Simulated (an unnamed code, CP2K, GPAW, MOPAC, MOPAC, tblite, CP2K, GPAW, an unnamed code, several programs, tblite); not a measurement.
**MgTe: cheap methods against density-functional theory**

Aim: run MgTe through methods of unlike cost and see what each gets.

Computed with MOPAC, tblite, CP2K, GPAW, the unnamed code (versions at each run) (no spin polarisation, static lattice; gaps from single points on the cell relaxed beforehand with r²SCAN, unless a step's input says otherwise).

### Step 1. Starting point

It takes space group P6_3mc (No. 186, hexagonal). Conventional cell: a = 4.578 Å, b = 4.578 Å, c = 7.455 Å, α = 90.00°, β = 90.00°, γ = 120.00°. Mg (site symmetry 3m) is surrounded by 4 Te at 2.80 Å. Te (site symmetry 3m) is surrounded by 4 Mg at 2.80 Å.

Structure file:

```cif
data_structure
_symmetry_space_group_name_H-M 'P 1'
_symmetry_Int_Tables_number 1
_cell_length_a 4.5776
_cell_length_b 4.5776
_cell_length_c 7.4551
_cell_angle_alpha 90.000
_cell_angle_beta 90.000
_cell_angle_gamma 120.000
_cell_volume 135.29
loop_
_atom_site_label
_atom_site_type_symbol
_atom_site_fract_x
_atom_site_fract_y
_atom_site_fract_z
_atom_site_occupancy
Mg1 Mg 0.33333 0.66667 0.99939 1
Mg2 Mg 0.66667 0.33333 0.49939 1
Te1 Te 0.33333 0.66667 0.37561 1
Te2 Te 0.66667 0.33333 0.87561 1
```

The structure type (wurtzite) is imposed and need not be the compound's stable one.

### Step 2. PM6 (semi-empirical, MOPAC 23.2.5)

The gap of PM6 and PM7 is a difference of Hartree-Fock-like orbital energies, with no screening; it often comes out too large, and it hangs on the parameters.

The input, run.mop:

```
PM6 1SCF GRADIENTS AUX(PRECISION=6) THREADS=1
crystal as a cluster of 3x3x2 conventional cells

Mg 0.000000 1 2.642899 1 14.905645 1
Mg 2.288818 1 1.321450 1 3.723012 1
Te 0.000000 1 2.642899 1 2.800192 1
Te 2.288818 1 1.321450 1 6.527736 1
Mg 0.000000 1 2.642899 1 7.450556 1
Mg 2.288818 1 1.321450 1 11.178101 1
Te 0.000000 1 2.642899 1 10.255281 1
Te 2.288818 1 1.321450 1 13.982825 1
Mg -2.288818 1 6.607248 1 14.905645 1
Mg 0.000000 1 5.285798 1 3.723012 1
Te -2.288818 1 6.607248 1 2.800192 1
Te 0.000000 1 5.285798 1 6.527736 1
Mg -2.288818 1 6.607248 1 7.450556 1
Mg 0.000000 1 5.285798 1 11.178101 1
Te -2.288818 1 6.607248 1 10.255281 1
Te 0.000000 1 5.285798 1 13.982825 1
Mg -4.577636 1 10.571597 1 14.905645 1
Mg -2.288818 1 9.250147 1 3.723012 1
Te -4.577636 1 10.571597 1 2.800192 1
Te -2.288818 1 9.250147 1 6.527736 1
Mg -4.577636 1 10.571597 1 7.450556 1
Mg -2.288818 1 9.250147 1 11.178101 1
Te -4.577636 1 10.571597 1 10.255281 1
Te -2.288818 1 9.250147 1 13.982825 1
Mg 4.577636 1 2.642899 1 14.905645 1
Mg 6.866453 1 1.321450 1 3.723012 1
Te 4.577636 1 2.642899 1 2.800192 1
Te 6.866453 1 1.321450 1 6.527736 1
Mg 4.577636 1 2.642899 1 7.450556 1
Mg 6.866453 1 1.321450 1 11.178101 1
Te 4.577636 1 2.642899 1 10.255281 1
Te 6.866453 1 1.321450 1 13.982825 1
Mg 2.288818 1 6.607248 1 14.905645 1
Mg 4.577636 1 5.285798 1 3.723012 1
Te 2.288818 1 6.607248 1 2.800192 1
Te 4.577636 1 5.285798 1 6.527736 1
Mg 2.288818 1 6.607248 1 7.450556 1
Mg 4.577636 1 5.285798 1 11.178101 1
Te 2.288818 1 6.607248 1 10.255281 1
Te 4.577636 1 5.285798 1 13.982825 1
Mg -0.000000 1 10.571597 1 14.905645 1
Mg 2.288818 1 9.250147 1 3.723012 1
Te -0.000000 1 10.571597 1 2.800192 1
Te 2.288818 1 9.250147 1 6.527736 1
Mg -0.000000 1 10.571597 1 7.450556 1
Mg 2.288818 1 9.250147 1 11.178101 1
Te -0.000000 1 10.571597 1 10.255281 1
Te 2.288818 1 9.250147 1 13.982825 1
Mg 9.155271 1 2.642899 1 14.905645 1
Mg 11.444089 1 1.321450 1 3.723012 1
Te 9.155271 1 2.642899 1 2.800192 1
Te 11.444089 1 1.321450 1 6.527736 1
Mg 9.155271 1 2.642899 1 7.450556 1
Mg 11.444089 1 1.321450 1 11.178101 1
Te 9.155271 1 2.642899 1 10.255281 1
Te 11.444089 1 1.321450 1 13.982825 1
Mg 6.866453 1 6.607248 1 14.905645 1
Mg 9.155271 1 5.285798 1 3.723012 1
Te 6.866453 1 6.607248 1 2.800192 1
Te 9.155271 1 5.285798 1 6.527736 1
Mg 6.866453 1 6.607248 1 7.450556 1
Mg 9.155271 1 5.285798 1 11.178101 1
Te 6.866453 1 6.607248 1 10.255281 1
Te 9.155271 1 5.285798 1 13.982825 1
Mg 4.577636 1 10.571597 1 14.905645 1
Mg 6.866453 1 9.250147 1 3.723012 1
Te 4.577636 1 10.571597 1 2.800192 1
Te 6.866453 1 9.250147 1 6.527736 1
Mg 4.577636 1 10.571597 1 7.450556 1
Mg 6.866453 1 9.250147 1 11.178101 1
Te 4.577636 1 10.571597 1 10.255281 1
Te 6.866453 1 9.250147 1 13.982825 1
Tv 13.732907 1 0.000000 1 0.000000 1
Tv -6.866453 1 11.893046 1 0.000000 1
Tv 0.000000 1 0.000000 1 14.910179 1
```

On the command line:

```console
> mopac run.mop
```

The log of the run:

```text
be used
 *  1SCF       - DO 1 SCF AND THEN STOP
 *  THREADS=1  - MULTI-THREADING NOT USED
 *  T=         - A TIME OF 172800.0 SECONDS REQUESTED
 *  DUMP=N     - RESTART FILE WRITTEN EVERY 7200.0 SECONDS REQUESTED
 *  AUX        - OUTPUT AUXILIARY INFORMATION
 *  GRADIENTS  - ALL GRADIENTS TO BE PRINTED
 *******************************************************************************
PM6 1SCF GRADIENTS AUX(PRECISION=6) THREADS=1
 crystal as a cluster of 3x3x2 conventional cells

   ATOM   CHEMICAL          X               Y               Z
  NUMBER   SYMBOL      (ANGSTROMS)     (ANGSTROMS)     (ANGSTROMS)

     1      Mg          0.00000000  *   2.64289900  *  14.90564500  *
     2      Mg          2.28881800  *   1.32145000  *   3.72301200  *
     3      Te          0.00000000  *   2.64289900  *   2.80019200  *
[... 71 lines of this table left out ...]
    75      Tv          0.00000000  *   0.00000000  *  14.91017900  *

                   THE SYSTEM IS A SOLID

                UNIT CELL TRANSLATION VECTORS

              X                Y              Z
    T1 =    13.7329070      0.0000000      0.0000000
    T2 =    -6.8664530     11.8930460      0.0000000
    T3 =     0.0000000      0.0000000     14.9101790

          CARTESIAN COORDINATES

    NO.       ATOM           X           Y           Z

     1        Mg          0.0000      2.6429     14.9056
     2        Mg          2.2888      1.3215      3.7230
     3        Te          0.0000      2.6429      2.8002
[... 68 lines of this table left out ...]
    72        Te          6.8665      9.2501     13.9828

 General Reference for PM6:
 "Optimization of Parameters for Semiempirical Methods V: Modification of NDDO Approximations
 and Application to 70 Elements", J. J. P. Stewart, J. Mol. Mod., 13, 1173-1213 (2007)

           Empirical Formula: Mg36 Te36  =    72 atoms

      RHF CALCULATION, NO. OF DOUBLY OCCUPIED LEVELS = 144

                   THE SYSTEM IS A SOLID

                UNIT CELL TRANSLATION VECTORS

              X                Y              Z
    T1 =    13.7329070      0.0000000      0.0000000
    T2 =    -6.8664530     11.8930460      0.0000000
    T3 =     0.0000000      0.0000000     14.9101790

 -------------------------------------------------------------------------------
 PM6 1SCF GRADIENTS AUX(PRECISION=6) THREADS=1
 crystal as a cluster of 3x3x2 conventional cells

     1SCF WAS SPECIFIED, SO BFGS WAS NOT USED
     SCF FIELD WAS ACHIEVED

                              PM6 CALCULATION
                                                       MOPAC v23.2.5 Linux

          FINAL HEAT OF FORMATION =      -8367.50019 KCAL/MOL =  -35009.62080 KJ/MOL
          H.o.F. per unit cell    =       -232.43056 KCAL, for 36 unit cells, unit cell = Mg1 Te1

          GRADIENT NORM           =       1821.00054          =       214.60698 PER ATOM
          IONIZATION POTENTIAL    =          6.543515 EV
          HOMO LUMO ENERGIES (EV) =         -6.544  0.326
          NO. OF FILLED LEVELS    =        144
          MOLECULAR WEIGHT        =       5468.5800         POINT GROUP:  Cs

          VOLUME OF UNIT CELL     =       2435.221 CUBIC ANGSTROMS

          DENSITY                 =          3.729 GRAMS/CC
                              A   =         13.733 ANGSTROMS
                              B   =         13.733 ANGSTROMS
                              C   =         14.910 ANGSTROMS
                            ALPHA =         90.000 DEGREES
                            BETA  =         90.000 DEGREES
                            GAMMA =        120.000 DEGREES

[... 24 lines left out ...]
       FINAL  POINT  AND  DERIVATIVES
[... 201 lines left out ...]
    200         67 Te    CARTESIAN Y    10.571597     -0.005290  KCAL/ANGSTROM
    201         67 Te    CARTESIAN Z     2.800192      1.364784  KCAL/ANGSTROM
    202         68 Te    CARTESIAN X     6.866453      0.018862  KCAL/ANGSTROM
    203         68 Te    CARTESIAN Y     9.250147     -0.022024  KCAL/ANGSTROM
    204         68 Te    CARTESIAN Z     6.527736      1.383563  KCAL/ANGSTROM
    205         69 Mg    CARTESIAN X     4.577636     -0.006181  KCAL/ANGSTROM
    206         69 Mg    CARTESIAN Y    10.571597      0.002615  KCAL/ANGSTROM
    207         69 Mg    CARTESIAN Z     7.450556     -1.362382  KCAL/ANGSTROM
    208         70 Mg    CARTESIAN X     6.866453      0.009579  KCAL/ANGSTROM
    209         70 Mg    CARTESIAN Y     9.250147     -0.009892  KCAL/ANGSTROM
    210         70 Mg    CARTESIAN Z    11.178101     -1.388517  KCAL/ANGSTROM
    211         71 Te    CARTESIAN X     4.577636     -0.016373  KCAL/ANGSTROM
    212         71 Te    CARTESIAN Y    10.571597     -0.005520  KCAL/ANGSTROM
    213         71 Te    CARTESIAN Z    10.255281      1.363837  KCAL/ANGSTROM
    214         72 Te    CARTESIAN X     6.866453      0.019098  KCAL/ANGSTROM
    215         72 Te    CARTESIAN Y     9.250147     -0.022703  KCAL/ANGSTROM
    216         72 Te    CARTESIAN Z    13.982825      1.386111  KCAL/ANGSTROM
    217         73 Tv    CARTESIAN X    13.732907    972.999098  KCAL/ANGSTROM
    218         73 Tv    CARTESIAN Y     0.000000    561.753620  KCAL/ANGSTROM
    219         73 Tv    CARTESIAN Z     0.000000      0.014162  KCAL/ANGSTROM
    220         74 Tv    CARTESIAN X    -6.866453      0.014206  KCAL/ANGSTROM
    221         74 Tv    CARTESIAN Y    11.893046   1123.614550  KCAL/ANGSTROM
    222         74 Tv    CARTESIAN Z     0.000000     -0.018173  KCAL/ANGSTROM
    223         75 Tv    CARTESIAN X     0.000000     -0.008840  KCAL/ANGSTROM
    224         75 Tv    CARTESIAN Y     0.000000     -0.000862  KCAL/ANGSTROM
    225         75 Tv    CARTESIAN Z    14.910179    889.438630  KCAL/ANGSTROM

   ATOM   CHEMICAL          X               Y               Z
  NUMBER   SYMBOL      (ANGSTROMS)     (ANGSTROMS)     (ANGSTROMS)

     1      Mg          0.00000000  *   2.64289900  *  14.90564500  *
     2      Mg          2.28881800  *   1.32145000  *   3.72301200  *
     3      Te          0.00000000  *   2.64289900  *   2.80019200  *
[... 71 lines of this table left out ...]
    75      Tv          0.00000000  *   0.00000000  *  14.91017900  *

                             CARTESIAN COORDINATES

   1   Mg        0.000000000     2.642899000    14.905645000
   2   Mg        2.288818000     1.321450000     3.723012000
   3   Te        0.000000000     2.642899000     2.800192000
[... 68 lines of this table left out ...]
  72   Te        6.866453000     9.250147000    13.982825000

           Empirical Formula: Mg36 Te36  =    72 atoms

                  EIGENVALUES
 -75.11348 -72.44686 -72.44685 -71.31507 -71.31434 -71.31409 -71.31347 -71.31315
 -71.31284 -69.58510 -69.58510 -69.58443 -69.58420 -69.58410 -69.58398 -69.58361
 -69.58322 -69.58305 -69.58294 -69.58275 -69.58263 -69.03192 -68.06973 -68.06971
[... 32 lines of this table left out ...]
   5.17987   5.17988   5.18007   5.31047   5.31050   5.31091   5.31092   5.39337

              NET ATOMIC CHARGES AND DIPOLE CONTRIBUTIONS

  ATOM NO.   TYPE          CHARGE      No. of ELECS.   s-Pop       p-Pop
    1         Mg           0.811771        1.1882     0.78774     0.40048
    2         Mg           0.811733        1.1883     0.78778     0.40049
    3         Te          -0.811777        6.8118     1.85974     4.95204
[... 68 lines of this table left out ...]
   72         Te          -0.811772        6.8118     1.85974     4.95203

          ATOMIC ORBITAL ELECTRON POPULATIONS

     Atom    s        px        py        pz
    1 Mg   0.78774   0.13403   0.13402   0.13243
    2 Mg   0.78778   0.13402   0.13404   0.13243
    3 Te   1.85974   1.65287   1.65261   1.64656
[... 68 lines of this table left out ...]
   72 Te   1.85974   1.65262   1.65287   1.64655

 **********************
 *                    *
 * JOB ENDED NORMALLY *
 *                    *
 **********************

 == MOPAC DONE ==
```

Gap 6.87 eV. The 72 atoms of the cluster fold only a few k-points onto the zone centre, so gap and energy may not be converged in the cluster's size. The state is unphysical (a heat of formation of -116 kcal/mol an atom), so these numbers say nothing of the crystal.

### Step 3. PBE/DZVP (small basis, CP2K 2026.2)

A small atomic basis brings errors of its own in gap and pressure, and the grid adds noise to the pressure.

The input, run.inp:

```
&GLOBAL
 PROJECT run
 RUN_TYPE ENERGY_FORCE
 PRINT_LEVEL LOW
&END GLOBAL
&FORCE_EVAL
 METHOD QS
 STRESS_TENSOR ANALYTICAL
 &DFT
  BASIS_SET_FILE_NAME BASIS_MOLOPT
  POTENTIAL_FILE_NAME GTH_POTENTIALS
  &QS
   EXTRAPOLATION USE_GUESS
  &END QS
  &MGRID
   CUTOFF 700
   REL_CUTOFF 50
  &END MGRID
  &XC
   &XC_FUNCTIONAL PBE
   &END XC_FUNCTIONAL
  &END XC
  &KPOINTS
   SCHEME MONKHORST-PACK 5 5 3
   SYMMETRY F
   FULL_GRID F
  &END KPOINTS
  &SCF
   ADDED_MOS 10
   EPS_SCF 1e-6
   MAX_SCF 80
   &DIAGONALIZATION
   &END DIAGONALIZATION
   &MIXING
    METHOD BROYDEN_MIXING
    ALPHA 0.3
   &END MIXING
   &SMEAR
    METHOD FERMI_DIRAC
    ELECTRONIC_TEMPERATURE [K] 232
   &END SMEAR
   &PRINT
    &ITERATION_INFO
    &END ITERATION_INFO
   &END PRINT
  &END SCF
  &PRINT
   &BAND_STRUCTURE
    FILE_NAME bands.bs
    ADDED_MOS 6
    &KPOINT_SET
     UNITS B_VECTOR
     SPECIAL_POINT 0.00000000 0.00000000 0.00000000
     NPOINTS 0
    &END KPOINT_SET
    &KPOINT_SET
     UNITS B_VECTOR
     SPECIAL_POINT 0.50000000 0.00000000 0.00000000
     NPOINTS 0
    &END KPOINT_SET
    &KPOINT_SET
     UNITS B_VECTOR
     SPECIAL_POINT 0.33333333 0.33333333 0.00000000
     NPOINTS 0
    &END KPOINT_SET
    &KPOINT_SET
     UNITS B_VECTOR
     SPECIAL_POINT 0.00000000 0.00000000 0.50000000
     NPOINTS 0
    &END KPOINT_SET
    &KPOINT_SET
     UNITS B_VECTOR
     SPECIAL_POINT 0.50000000 0.00000000 0.50000000
     NPOINTS 0
    &END KPOINT_SET
    &KPOINT_SET
     UNITS B_VECTOR
     SPECIAL_POINT 0.33333333 0.33333333 0.50000000
     NPOINTS 0
    &END KPOINT_SET
    &KPOINT_SET
     UNITS B_VECTOR
     SPECIAL_POINT -0.01041700 0.00520800 0.00000000
     NPOINTS 0
    &END KPOINT_SET
    &KPOINT_SET
     UNITS B_VECTOR
     SPECIAL_POINT 0.25000000 0.00000000 0.00000000
     NPOINTS 0
    &END KPOINT_SET
    &KPOINT_SET
     UNITS B_VECTOR
     SPECIAL_POINT 0.00000000 0.25000000 0.00000000
     NPOINTS 0
    &END KPOINT_SET
    &KPOINT_SET
     UNITS B_VECTOR
     SPECIAL_POINT 0.00000000 0.00000000 0.25000000
     NPOINTS 0
    &END KPOINT_SET
    &KPOINT_SET
     UNITS B_VECTOR
     SPECIAL_POINT 0.25000000 0.25000000 0.00000000
     NPOINTS 0
    &END KPOINT_SET
    &KPOINT_SET
     UNITS B_VECTOR
     SPECIAL_POINT 0.25000000 0.00000000 0.25000000
     NPOINTS 0
    &END KPOINT_SET
    &KPOINT_SET
     UNITS B_VECTOR
     SPECIAL_POINT 0.00000000 0.25000000 0.25000000
     NPOINTS 0
    &END KPOINT_SET
    &KPOINT_SET
     UNITS B_VECTOR
     SPECIAL_POINT 0.25000000 0.25000000 0.25000000
     NPOINTS 0
    &END KPOINT_SET
   &END BAND_STRUCTURE
  &END PRINT
 &END DFT
 &SUBSYS
  &CELL
   A 4.57763564 0.00000000 0.00000000
   B -2.28881782 3.96434876 0.00000000
   C -0.00000000 -0.00000000 7.45508927
  &END CELL
  &COORD
   SCALED
   Mg 0.33333333 0.66666667 -0.00060805
   Mg 0.66666667 0.33333333 0.49939195
   Te 0.33333333 0.66666667 0.37560805
   Te 0.66666667 0.33333333 0.87560805
  &END COORD
  &KIND Mg
   BASIS_SET DZVP-MOLOPT-SR-GTH
   POTENTIAL GTH-PBE
  &END KIND
  &KIND Te
   BASIS_SET DZVP-MOLOPT-SR-GTH
   POTENTIAL GTH-PBE
  &END KIND
 &END SUBSYS
 &PRINT
  &STRESS_TENSOR
  &END STRESS_TENSOR
  &FORCES
  &END FORCES
 &END PRINT
&END FORCE_EVAL
```

On the command line:

```console
> cp2k.psmp -i run.inp
```

The log of the run, shortened:

```text
[...]
 CP2K| version string:                                       CP2K version 2026.2
[...]
                             - Atoms:                                          4
[...]
                             - Spherical basis functions:                     44
[...]
 Number of electrons:                                                         32
[...]
  *** SCF run converged in    11 steps ***
[...]
  Overlap energy of the core charge distribution:               0.00000000000000
  Self energy of the core charge distribution:               -328.01658434221747
  Core Hamiltonian energy:                                     93.70123734066171
  Hartree energy:                                             112.17756766568147
  Exchange-correlation energy:                                -20.87532003849456
  Electronic entropic energy:                                  -0.00000000000000
  Fermi energy:                                                 0.10099583189664
  Total energy:                                              -143.01309937436886
  Total energy (extrapolated to T->0):                       -143.01309937436886
[...]
 ENERGY| Total FORCE_EVAL ( QS ) energy [hartree]           -143.013103167786397
[...]
```

Run time: 8.8 s. Hardware: 2 threads of Arm Neoverse V1, shared host; peak memory 0.52 GiB.

Gap 2.27 eV; pressure 1.6 GPa.

Further single points at scaled volumes (the reference cell, shape and fractional coordinates held; logs not shown):

```tsv
volume (Å³/atom)	energy (meV/atom, from the lowest)
29.76	116.6
31.79	39.6
33.82	0.0
35.85	0.6
37.88	15.8
```

No fit is made from these points.

(Continued in part 2 of 3.)
